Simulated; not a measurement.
All numbers below come from DFT PBE, scalar-relativistic, plane waves, PAW. All cells share a 420 eV cutoff and Γ-centred k meshes spaced at most about 0.3 Å⁻¹ (about 0.25 or finer for metals, 2π included). No spin polarisation.

Each guess is relaxed in cell and atoms at zero pressure, on a coarse mesh first where it starts far from rest and then on a converged one. The steps can't lower the symmetry of the start, but it can rise. Energies are static (0 K, no zero-point motion).

Two unrelaxed guesses for Lu3F2:

Guess 1.

Space group Pm-3m (No. 221). a = 4.549 Å, b = 4.549 Å, c = 4.549 Å, α = 90.00°, β = 90.00°, γ = 90.00°
```csv
atom,site,symmetry,x,y,z
Lu,3d,4/mm.m,0.5000,0.0000,0.0000
F,1a,m-3m,0.0000,0.0000,0.0000
F,1b,m-3m,0.5000,0.5000,0.5000
```

Guess 2.

Space group P-6m2 (No. 187). a = 4.303 Å, b = 4.303 Å, c = 5.337 Å, α = 90.00°, β = 90.00°, γ = 120.00°
```csv
atom,site,symmetry,x,y,z
Lu,2i,3m.,0.6667,0.3333,0.2423
Lu,1b,-6m2,0.0000,0.0000,0.5000
F,1a,-6m2,0.0000,0.0000,0.0000
F,1d,-6m2,0.3333,0.6667,0.5000
```

Problem. Where do they end, and which end is lower?

Solution. Guess 2 ends lower, by 0.73 eV/atom. Guess 1: Pm-3m at 18.8 Å³/atom → Pm-3m at 23.0 Å³/atom; Guess 2: P-6m2 at 17.1 Å³/atom → P-6m2 at 22.3 Å³/atom. Counting F atoms around Lu (those within 1.25 times the shortest such distance or 1.15 times the sum of covalent radii), the end of guess 1 has Lu 2 and the end of guess 2 has Lu 3. End of guess 1. Conventional cell: a = 4.861 Å. Around Lu lie 2 F at 2.43 Å, 4 F at 3.44 Å and 8 Lu at 3.44 Å; around F on its first site lie 6 Lu at 2.43 Å; F on its second site has 12 Lu at 3.44 Å (long contacts). End of guess 2. Conventional cell: a = 3.697 Å, c = 9.422 Å. Around Lu on a site of symmetry 3m lie 3 F at 2.71 Å; Lu on a site of symmetry -6m2 has 3 F at 2.13 Å; around F on its first site lie 6 Lu at 2.71 Å; 1 more site not described.

Ends held by symmetry can be saddle points. In P-6m2, Pm-3m an odd number of electrons in the primitive cell allows no gap without spin; a larger cell or a magnetic state could open one.
